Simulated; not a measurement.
input.yaml

```yaml
crystal:
  lattice:
    - [-1.4050925334, 1.4050925334, 1.4050925334]
    - [1.4050925334, -1.4050925334, 1.4050925334]
    - [1.4050925334, 1.4050925334, -1.4050925334]
  atoms:
    - { symbol: Mn, position: [0.0, 0.0, 0.0], spin: -0.842 }
hamiltonian:
  xc: revpbe
  pseudopotentials:
    kind: paw
    paw:
      Mn: "pseudopotentials/Mn.paw"
basis:
  ecutwfc: 420
  fft_grid_basis: typed
kpoints:
  mp_grid: { grid: [26, 26, 26], shift: [0, 0, 0] }
magnetization:
  spin_polarized: true
scf:
  occupations: { method: fermi_dirac, width: 0.05 }
```

Terminal output

```
Engine: dft, aarch64-unknown-linux-gnu
Pseudopotentials: kind: paw
Pseudopotential: Mn, paw, valence charge 15, recommended cutoff 420 eV (normal) 
Functional definition: revPBE
  parameter kappa = 1.245
  parameter beta = 0.06672455060314922
  exchange = pbe_x(kappa = kappa, mu = beta*pi^2/3)
  correlation = pbe_c(beta = beta)
Crystal: 1 atoms, lattice volume = 11.096 Å³
Basis set: ecut = 420 eV, 225 PW (Γ)
Bands: 12, of which v1, the nominal top of the filled ones, is band 8 counted from 1 (7 counted from 0)
Symmetry: 48 space group operations
Space group: Im-3m (ITA 229), of the structure as read, at distance tolerance 2.2e-5 Å
Magnetic group: BNS 229.140 (UNI 1642), of the structure as read, at distance tolerance 2.2e-5 Å
k-points: 511 of 17576
Non-local potential: Mn, projectors of the file, l = 0: 3, l = 1: 2, l = 2: 3, l = 3: 1
PAW form: soft (Blöchl's): semilocal exchange-correlation on the pseudo side does not see the compensation charge
PAW frozen core: Mn, regenerated for the run's functional, and the local potential with it (the file was generated under x = pbe(κ = 0.804, μ = 0.2195149727645171), c = pbe(β = 0.06672455060314922))
PAW one-centre angular grid: Mn, 590 points (default); XC on 64 Gauss nodes
Initial density: superposition of atomic densities (chi_scale 0.1, normalization cell)
Starting moments: Σ|m| = 0.842 μB on 1 of 1 site
Initial wavefunctions: pseudopotential atomic-orbital guess
Functional: x = revpbe(κ = 1.245, μ = 0.2195149727645171), c = pbe(β = 0.06672455060314922)
SCF iter   1: F=—  HF=-3902.682974 eV  |F-HF|=—  |Δ(HF+E_count)|=         —  Δρ=1.40e-1 (↑6.23e-2 ↓1.40e-1)  dr2=2.93e0  dr2_m=2.33e-1  M=-0.351 μB ∫|m|=0.353 μB  β_m=0.30  ethr=3.10e-3  ⟨swp⟩=3.8  Hψ=56800  notcnv=0
Mixer restart at iter 1: flushing history
SCF iter   2: F=—  HF=-3901.214124 eV  |F-HF|=—  |Δ(HF+E_count)|=    1.47e0  Δρ=3.72e-2 (↑2.48e-2 ↓3.72e-2)  dr2=3.69e-2  dr2_m=6.52e-2  M=-0.810 μB ∫|m|=0.818 μB  β_m=0.28  ethr=3.10e-3  ⟨swp⟩=3.4  Hψ=33878  notcnv=0  defer=20
SCF iter   3: F=—  HF=-3901.474121 eV  |F-HF|=—  |Δ(HF+E_count)|=   2.60e-1  Δρ=2.75e-2 (↑1.96e-2 ↓2.75e-2)  dr2=1.70e-2  dr2_m=4.07e-2  M=-0.816 μB ∫|m|=0.825 μB  β_m=0.64  ethr=2.46e-4  ⟨swp⟩=2.9  Hψ=24587  notcnv=0  defer=20
SCF iter   4: F=—  HF=-3901.967896 eV  |F-HF|=—  |Δ(HF+E_count)|=   4.94e-1  Δρ=2.18e-2 (↑3.90e-3 ↓2.18e-2)  dr2=3.63e-2  dr2_m=1.36e-2  M=-0.894 μB ∫|m|=0.915 μB  β_m=0.82  ethr=1.13e-4  ⟨swp⟩=2.9  Hψ=26276  notcnv=0  defer=20
SCF iter   5: F=—  HF=-3901.986206 eV  |F-HF|=—  |Δ(HF+E_count)|=   1.83e-2  Δρ=4.70e-3 (↑3.18e-3 ↓4.70e-3)  dr2=2.03e-4  dr2_m=1.56e-3  M=-0.893 μB ∫|m|=0.918 μB  β_m=0.91  ethr=1.13e-4  ⟨swp⟩=2.8  Hψ=24582  notcnv=0  defer=20
SCF iter   6: F=—  HF=-3901.984859 eV  |F-HF|=—  |Δ(HF+E_count)|=   1.35e-3  Δρ=4.59e-3 (↑1.32e-3 ↓4.59e-3)  dr2=2.68e-3  dr2_m=3.36e-4  M=-0.898 μB ∫|m|=0.925 μB  β_m=0.91  ethr=1.36e-6  ⟨swp⟩=2.1  Hψ=27108  notcnv=0  defer=20
SCF iter   7: F=—  HF=-3901.986010 eV  |F-HF|=—  |Δ(HF+E_count)|=   1.15e-3  Δρ=2.77e-4 (↑9.84e-5 ↓2.77e-4)  dr2=9.68e-6  dr2_m=1.22e-6  M=-0.900 μB ∫|m|=0.926 μB  β_m=0.96  ethr=1.36e-6  ⟨swp⟩=2.0  Hψ=24724  notcnv=0  defer=20
SCF iter   8: F=—  HF=-3901.986007 eV  |F-HF|=—  |Δ(HF+E_count)|=   2.69e-6  Δρ=6.25e-5 (↑6.25e-5 ↓2.23e-5)  dr2=2.67e-7  dr2_m=1.44e-7  M=-0.900 μB ∫|m|=0.926 μB  β_m=0.98  ethr=6.45e-8  ⟨swp⟩=2.2  Hψ=16701  notcnv=0  defer=20
SCF iter   9: F=—  HF=-3901.986007 eV  |F-HF|=—  |Δ(HF+E_count)|=   9.29e-8  Δρ=1.79e-5 (↑1.79e-5 ↓6.19e-6)  dr2=4.37e-8  dr2_m=4.39e-9  M=-0.900 μB ∫|m|=0.926 μB  β_m=0.97  ethr=1.78e-9  ⟨swp⟩=2.4  Hψ=19774  notcnv=0  defer=20
SCF iter  10: F=-3901.986007 eV  HF=-3901.986007 eV  |F-HF|=1.14e-8  |Δ(HF+E_count)|=   6.78e-9  Δρ=6.78e-6 (↑6.78e-6 ↓6.56e-6)  dr2=1.45e-8  dr2_m=2.79e-12  M=-0.900 μB ∫|m|=0.926 μB  ethr=2.92e-10  ⟨swp⟩=1.2  Hψ=30980  notcnv=0
SCF 1 converged in 10 iterations: F = -3901.986007 eV  dr2 = 1.45e-8
SCF converged after 10 iterations
Magnetization: -0.8998 μB (7.0501 up, 7.9499 down)
Absolute magnetization: 0.9261 μB (∫|ρ↑−ρ↓|, with the PAW one-centre terms)
Spin contamination: 0.0077 ħ² per cell (⟨S²⟩ above its minimum at these occupations)
Per-site moments (μB) at R_I (Å): [(-0.8990526666463855, 1.003897808588594)]
Free energy (F): -3901.986007 eV
Harris-Foulkes:  -3901.986007 eV  (|F-HF|=1.14e-8)
Internal energy: -3901.969234 eV  (E = F + TS)
E sigma→0 (E₀):  -3901.977621 eV
Entropy (-TS):   -0.016773 eV (-16.773 meV/atom)
Fermi energy:    19.902182 eV
--- Per-component energies (eV) ---
  E_band       = -166.763889
  E_kinetic    = 307.177312
  E_local      = -1595.042453  (includes V_loc(G=0)·N_el)
  E_nonlocal   = 236.601663
  E_hartree    = 662.634026
  E_xc         = -115.424254
  E_vxc        = -147.763274  (∫ρ·V_xc dr)
  E_paw        = -1300.006394  (= ΣΔE_a)
  E_vpaw       = -293.011447  (= ΣTr[D̂ρ^β])
  E_aug_tail   = -0.000009  (compensation charges beyond the density's cutoff)
  E_ewald      = -2097.873593
  E_core_change = -0.035532  (= ΣΔE_core)
  E_smearing   = -0.016773  (= −TS)
  E_closure    = -0.000000  (closes the sum)
  Σ components = -3901.986007   (vs F -3901.986007, Δ=0.00e0)
```

The run behind this took 6 s on 2 threads (processor not recorded). The program was a development build.
